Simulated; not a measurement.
The system is SiC.

```
Si C
1.0
     0.00000    2.41751    2.41751
     2.41751    0.00000    2.41751
     2.41751    2.41751    0.00000
Si C
1 1
Direct
  0.00000 0.00000 0.00000
  0.50000 0.50000 0.50000
```

The cell was built by a generator and needn't be a form met in nature.

- Program: an electronic-structure code
- Task: relaxation of cell and atoms
- Functional: PBEsol
- Dispersion: D4
- Potentials or basis: built-in PAW
- Cutoff: 420 eV (not typed: the program's choice for these potentials)
- k mesh: 10 × 10 × 10
- Occupations: fermi-dirac, width 0.05 eV
- Spin: no spin polarisation

At the start: volume 14.13 Å³/atom.

Q: Where does the relaxation end?

A: It ends after 10 steps and the volume is 8.08 Å³/atom (-42.8 %); space group Fm-3m (No. 225, to 0.05 Å).

Step by step:
| step | energy change (eV) | largest force (eV/Å) | volume (Å³) |
| --- | --- | --- | --- |
| 1 | 0.0000 | 0.0000 | 28.26 |
| 2 | -0.9639 | 0.0000 | 24.32 |
| 3 | -1.8813 | 0.0000 | 20.77 |
| 4 | -2.4974 | 0.0000 | 17.58 |
| 5 | -2.5576 | 0.0000 | 15.52 |
| 6 | -2.5811 | 0.0000 | 16.22 |
| 7 | -2.5812 | 0.0000 | 16.19 |
| 8 | -2.5782 | 0.0000 | 16.19 |
| 9 | -2.5783 | 0.0000 | 16.17 |
| 10 | -2.5782 | 0.0000 | 16.17 |

Final structure:
```
CELL_PARAMETERS angstrom
0.00000 2.00700 2.00700
2.00700 0.00000 2.00700
2.00700 2.00700 0.00000
ATOMIC_POSITIONS crystal
Si 0.00000 0.00000 0.00000
C 0.50000 0.50000 0.50000
```

Caveat: the volume moved by over 15 %; the plane-wave basis is chosen anew once the cell has moved, so the energies of steps on either side of that aren't comparable; the pressure holds a Pulay correction of +0.3 GPa for the finite cutoff; pairwise dispersion overbinds metals, which lowers pressure and volume; the PAW data sets come from PBE, with cores solved anew for the run's functional, which leaves a small shift of forces and pressure.

Time and hardware: the PBEsol+D4 cell relaxation behind this (2 atoms in its input) took 8.4 s of wall time on 2 threads of Arm Neoverse V1, with a peak memory of 0.28 GiB. Launch command: `dft run input.yaml --threads 2 --pin off --max-ram 5632MiB --backend cpu --events-out ev --progress --plain --runs-dir out`. The host was shared, and the program was a development build.
